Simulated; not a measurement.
# PaH3 (BiF3 type): response to moved atoms and strain

How does PaH3 (BiF3 type) push back when it is distorted? Each run changes the relaxed cell in one way. This structure was made by substitution into a known type, so it needn't be the compound's stable form.

Program: an electronic-structure code. Level of theory: DFT PBEsol, scalar-relativistic, plane waves, PAW. These are calculated values, not measurements.

1 further run of the same task is left out (for a known fault of the program).

**1. The starting structure**

It takes space group Fm-3m (No. 225, cubic). The conventional cell has a = 5.237 Å, b = 5.237 Å, c = 5.237 Å, α = 90.00°, β = 90.00°, γ = 90.00°. Around Pa (site symmetry m-3m) lie 8 H at 2.27 Å. H (site symmetry m-3m) has 8 H at 2.27 Å as nearest neighbours. H (site symmetry -43m) is surrounded by 4 Pa at 2.27 Å and 4 H at 2.27 Å.

Coordinates:

```xyz
4
Lattice="0.0000 2.6184 2.6184 2.6184 0.0000 2.6184 2.6184 2.6184 0.0000" Properties=species:S:1:pos:R:3 pbc="T T T"
Pa    0.0000    0.0000    0.0000
H     2.6184    2.6184    2.6184
H     1.3092    1.3092    1.3092
H     3.9276    3.9276    3.9276
```

This cell comes from an earlier session at PBEsol: 8.976 Å³/atom at -0.09 GPa, on a 10×10×10 mesh.

The changes: atom 1 (Pa) moved 0.2 Å along z; strain e4 = +0.03, atoms carried along.

**2. Atom 1 (Pa) moved 0.2 Å along z**

input.yaml reads:

```yaml
crystal:
  lattice:
    - [0.0, 2.6183897158, 2.6183897158]
    - [2.6183897158, 0.0, 2.6183897158]
    - [2.6183897158, 2.6183897158, 0.0]
  atoms:
    - { symbol: Pa, position: [0.0381914118, 0.0381914118, -0.0381914118], spin: 1.0 }
    - { symbol: H, position: [0.5, 0.5, 0.5] }
    - { symbol: H, position: [0.25, 0.25, 0.25] }
    - { symbol: H, position: [0.75, 0.75, 0.75] }
basis:
  ecutwfc: 420
  ecutrho_ratio: 4
kpoints:
  mp_grid: { grid: [10, 10, 10] }
hamiltonian:
  xc: pbesol
scf:
  occupations: { method: gaussian, width: 0.05 }
  lower_state_search: "off"
output:
  forces: true
  stress: true
  eigenvalues: true
  populations: true
  write_density: true
  write_potential: true
  elf: true
  volumetric_format: npy
magnetization:
  spin_polarized: true
checkpoint:
  read: start.run
  write: ck
  compress: false
  write_wavefunctions: false
  write_every: 100000
```

start.run holds the converged state of the cell before the atoms were moved.

Started as:

```sh
$ dft run input.yaml --threads 4 --pin off --max-ram 4096MiB --backend cpu --events-out ev --progress --plain --runs-dir out
```

Output, shortened:

```text
Warning: checkpoint.read: the run can stay near the saved state's solution: 1 site(s) moved relative to the saved geometry (max |Δs| = 3.819e-2 fractional); the SCF starts from the saved state under `checkpoint.density_extrapolation: transplant`, in force with no word given. A run without [...]
Warning: RAYON_NUM_THREADS=4 ignored (pool sized by the plan → 4); use --threads N
Pa: projections on atomic orbitals take those of the free atom [Xe 4f14 5d10] 5f2 6s2 6p6 6d1 7s2, of charge +0.00 (hamiltonian.pseudopotentials.projection_atoms); the dataset's partial waves leave at most 6.5e-5 of an orbital's norm unspanned inside its sphere
band count auto-derived: 18 (N_el = 16.0; filled up to band 8; 13 by the electrons, moments and atoms)
[...]
Pseudopotentials: kind: paw
Pseudopotential: Pa, paw, valence charge 13, recommended cutoff 420 eV (normal), Pa.paw
Pseudopotential: H, paw, valence charge 1, recommended cutoff 420 eV (normal), H.paw
Functional definition: PBEsol
[...]
Crystal: 4 atoms, lattice volume = 35.903 Å³
Basis set: ecut = 420 eV, 725 PW (Γ), exchange–correlation on 50×50×50 points (8 copies of the dense FFT grid, shifted against one another)
Bands: 18, of which v1, the nominal top of the filled ones, is band 8 counted from 1 (7 counted from 0)
Symmetry: 8 space group operations
Space group: I4mm (ITA 107), of the structure as read, at distance tolerance 3.3e-5 Å
Magnetic group: BNS 107.227 (UNI 887), of the structure as read, at distance tolerance 3.3e-5 Å
k-points: 102 of 1000 (time reversal used)
[...]
SCF iter   9: F=-13514.728401 eV  HF=-13514.728401 eV  |F-HF|=7.28e-12  |Δ(HF+E_count)|=   2.23e-9  Δρ=9.74e-7 (↑9.74e-7 ↓6.04e-7)  dr2=2.20e-10  dr2_m=1.72e-10  M=1.886 μB ∫|m|=1.930 μB  ethr=3.77e-11  ⟨swp⟩=4.8  Hψ=15451  notcnv=0
[...]
SCF converged after 9 iterations
Magnetization: 1.8862 μB (8.9431 up, 7.0569 down)
Absolute magnetization: 1.9299 μB (∫|ρ↑−ρ↓|, with the PAW one-centre terms)
Spin contamination: 0.0028 ħ² per cell (⟨S²⟩ above its minimum at these occupations)
Per-site moments (μB) at R_I (Å): [(0.8402467029031504, 0.8903022566337367), (0.046910627282890034, 0.9353817044924205), (0.06997813585908996, 0.8903022566337367), (0.0699781358590901, 0.8903022566337367)]
Free energy (F): -13514.728401 eV
[...]
E sigma→0 (E₀):  -13514.725180 eV
Entropy (-TS):   -0.006442 eV (-1.610 meV/atom)
Fermi energy:    15.161009 eV
[...]
--- Forces (eV/Å), atoms counted from 1 ---
  atom   1  Pa     0.00000000     0.00000000    -1.13961262
  atom   2  H      0.00000000     0.00000000    -0.06730138
  atom   3  H      0.00000000    -0.00000000     0.60345637
  atom   4  H     -0.00000000     0.00000000     0.60345637
[...]
--- Stress (GPa, compression-positive) ---
        1.393949       0.000000       0.000000
        0.000000       1.393949       0.000000
        0.000000       0.000000       2.377289
  P = ⅓ Tr σ = 1.7217 GPa (17.217 kbar)
--- Band table (eV; the first three rows and the last of 204) ---
  k-point 0 ↑: bands = ["-27.2369", "-3.1481", "-3.1374", "-3.1374", "5.1639", "10.5252", "14.5136", "14.6915", "14.7512", "14.7512", "15.1726", "15.1726", "16.4258", "16.4258", "16.4261", "16.4809", "18.0910", "18.1381"]
[...]
--- Löwdin populations: 4 sites ---
  site symbol       q [e]    m [muB]
     0     Pa     13.0661     1.9254
     1      H      0.9558    -0.0230
     2      H      0.9705    -0.0142
     3      H      0.9705    -0.0142
  spilling = 0.002326 (of n_electrons = 16.000000)
```

Wall time 4.8 s (4 threads of Arm Neoverse V2, shared host); peak memory 0.46 GiB.

This gives: volume 8.976 Å³/atom, pressure 1.72 GPa, metallic, moments in the atoms' spheres Pa 0.84; H 0.07 μB.

Forces on the atoms, as numbers:

```tsv
atom	x (eV/Å)	y (eV/Å)	z (eV/Å)
Pa1	0.000	0.000	-1.140
H2	0.000	0.000	-0.067
H3	0.000	0.000	0.603
H4	0.000	0.000	0.603
```

The maps below are laid out on this run's own conventional cell (a, b, c = 3.703, 3.703, 5.237 Å).

Density in a lattice plane of the grid's cell (edges 3.70 and 5.24 Å, at 0.000 of the third edge), which holds Pa and H.

Ten even steps from '0' (0.13 e/Å³) to '9' (2.23 e/Å³):
```
9987420000024789
9986410000014689
8874211111112478
6542111343111245
2211012575210112
0000001343100000
0000000111000000
1100000000000001
4210000000000012
6410000000000014
3210000000000012
1100000000000001
0000000111000000
0000001343100000
0000002474200000
1000001343100000
3321000111000123
7753100000001356
8875310000013578
9987410000014789
```
Columns run along the first of these edges and rows up along the second, over one cell in 16 and 20 even steps from the bottom left corner. Atoms in the plane (fractional): Pa at (0.00, 0.96), H at (0.00, 0.50), H at (0.50, 0.75), H at (0.50, 0.25).

ELF in the same plane.

Values, 12 rows by 8 columns:
```
0.04 0.42 0.66 0.26 0.40 0.26 0.66 0.42
0.66 0.69 0.40 0.59 0.95 0.59 0.40 0.69
0.49 0.36 0.25 0.89 1.00 0.89 0.25 0.36
0.33 0.25 0.27 0.78 0.96 0.78 0.27 0.25
0.95 0.80 0.33 0.32 0.43 0.32 0.33 0.80
1.00 0.95 0.41 0.17 0.15 0.17 0.41 0.95
0.96 0.79 0.28 0.29 0.40 0.29 0.28 0.79
0.42 0.30 0.32 0.78 0.95 0.78 0.32 0.30
0.13 0.13 0.36 0.94 1.00 0.94 0.36 0.13
0.56 0.45 0.22 0.70 0.96 0.70 0.23 0.45
0.62 0.71 0.44 0.22 0.43 0.22 0.44 0.72
0.00 0.39 0.70 0.20 0.15 0.20 0.70 0.39
```
Columns run along the first of these edges and rows up along the second, over one cell in 8 and 12 even steps from the bottom left corner. Atoms in the plane (fractional): Pa at (0.00, 0.96), H at (0.00, 0.50), H at (0.50, 0.75), H at (0.50, 0.25).

Both are smooth fields of the valence electrons: close to the nuclei they are not physical.

Spin density (up less down) in a lattice plane of the grid's cell (edges 3.70 and 5.24 Å, at 0.000 of the third edge), which holds Pa and H.

Ten even steps from ' ' (-0.06 e/Å³) to '@' (0.83 e/Å³):
```
@@%%++--::..............::--++%%
##++--::..................::--++
----::..                  ..::--
........                  ......
........                  ......
    ....                  ....  
                                
                                
              ......            
            ..........          
            ..........          
                ..              
                                
                                
                                
........                  ......
........                  ......
::::......              ......::
++==::......................::==
@@##==--::..............::--==##
```
Columns run along the first of these edges and rows up along the second, over one cell in 16 and 20 even steps from the bottom left corner. Atoms in the plane (fractional): Pa at (0.00, 0.96), H at (0.00, 0.50), H at (0.50, 0.75), H at (0.50, 0.25).

Maxima of ELF outside the ion cores: 1.00 at H.

**3. Strain e4 = +0.03, atoms carried along**

input.yaml reads:

```yaml
crystal:
  lattice:
    - [0.0, 2.6576655615, 2.6576655615]
    - [2.6183897158, 0.0392758457, 2.6183897158]
    - [2.6183897158, 2.6183897158, 0.0392758457]
  atoms:
    - { symbol: Pa, position: [0.0, 0.0, 0.0], spin: 1.0 }
    - { symbol: H, position: [0.5, 0.5, 0.5] }
    - { symbol: H, position: [0.25, 0.25, 0.25] }
    - { symbol: H, position: [0.75, 0.75, 0.75] }
basis:
  ecutwfc: 420
  ecutrho_ratio: 4
kpoints:
  mp_grid: { grid: [10, 10, 10] }
hamiltonian:
  xc: pbesol
scf:
  occupations: { method: gaussian, width: 0.05 }
output:
  forces: true
  stress: true
  eigenvalues: true
  populations: true
magnetization:
  spin_polarized: true
```

Started as:

```sh
$ dft run input.yaml --threads 4 --pin off --max-ram 4096MiB --backend cpu --events-out ev --progress --plain --runs-dir out
```

Output, shortened:

```text
Warning: where an SCF of this run starts from atoms to list the orders of its open shells, Pa (site 0, from 0) starts with 1.24 μB on its 5f shell, in the place of the 1.00 μB that the deck gives it: an open f shell starts with all that it can hold by Hund's first rule. To start from [...]
Warning: RAYON_NUM_THREADS=4 ignored (pool sized by the plan → 4); use --threads N
Pa: projections on atomic orbitals take those of the free atom [Xe 4f14 5d10] 5f2 6s2 6p6 6d1 7s2, of charge +0.00 (hamiltonian.pseudopotentials.projection_atoms); the dataset's partial waves leave at most 6.5e-5 of an orbital's norm unspanned inside its sphere
band count auto-derived: 18 (N_el = 16.0; filled up to band 8; 13 by the electrons, moments and atoms)
[...]
[... 4 set-up lines as earlier in the session ...]
[...]
Crystal: 4 atoms, lattice volume = 35.895 Å³
[...]
Free energy (F): -13514.835524 eV
[...]
E sigma→0 (E₀):  -13514.832183 eV
Entropy (-TS):   -0.006683 eV (-1.671 meV/atom)
Fermi energy:    15.207746 eV
[...]
--- Forces (eV/Å), atoms counted from 1 ---
  atom   1  Pa    -0.00000000     0.00000000     0.00000000
  atom   2  H      0.00000000    -0.00000000    -0.00000000
  atom   3  H     -0.10782685     0.00000000    -0.00000000
  atom   4  H      0.10782685    -0.00000000     0.00000000
[...]
--- Stress (GPa, compression-positive) ---
        0.305921       0.000000      -0.000000
        0.000000      -0.225392      -1.036203
       -0.000000      -1.036203      -0.225392
  P = ⅓ Tr σ = -0.0483 GPa (-0.483 kbar)
--- Band table (eV; the first three rows and the last of 342) ---
  k-point 0 ↑: bands = ["-27.2052", "-3.1378", "-3.1062", "-3.0592", "5.1353", "10.6982", "14.5435", "14.6912", "14.9695", "15.1464", "15.1992", "15.2573", "15.8468", "16.4265", "16.4591", "16.4917", "18.1655", "18.1728"]
[...]
--- Löwdin populations: 4 sites ---
  site symbol       q [e]    m [muB]
     0     Pa     13.0660     1.9036
     1      H      0.9540    -0.0255
     2      H      0.9715    -0.0153
     3      H      0.9715    -0.0153
  spilling = 0.002312 (of n_electrons = 16.000000)
```

Run time: 7.2 s. Hardware: 4 threads of Arm Neoverse V2, shared host; peak memory 0.53 GiB.

Result: volume 8.974 Å³/atom, pressure -0.05 GPa, no gap, moments in the atoms' spheres Pa 0.89; H 0.08 μB.

Forces on the atoms, as numbers:

```tsv
atom	x (eV/Å)	y (eV/Å)	z (eV/Å)
H3	-0.108	0.000	0.000
H4	0.108	0.000	0.000
```

**4. Results**

| change | change of free energy (meV/atom) | largest force (eV/Å) | largest change of stress (GPa) |
| --- | --- | --- | --- |
| atom 1 (Pa) moved 0.2 Å along z | 27.79 | 1.140 | 2.46 |
| strain e4 = +0.03, atoms carried along | 1.01 | 0.108 | 1.04 |

Moving atom 1 by 0.20 Å meets a restoring force of 1.140 eV/Å along the move, a force constant of about 5.7 eV/Å². The strain e4 = +0.03 changes that stress component by -1.04 GPa (compression positive), a ratio of 35 GPa; that is a secant over a finite strain with the atoms carried along, not the elastic constant. No change lowers the energy by more than 0.5 meV/atom; other distortions weren't tried. Spin–orbit coupling is left out, though the cell holds Pa; in elements this heavy it can shift levels and gaps by tenths of an eV.
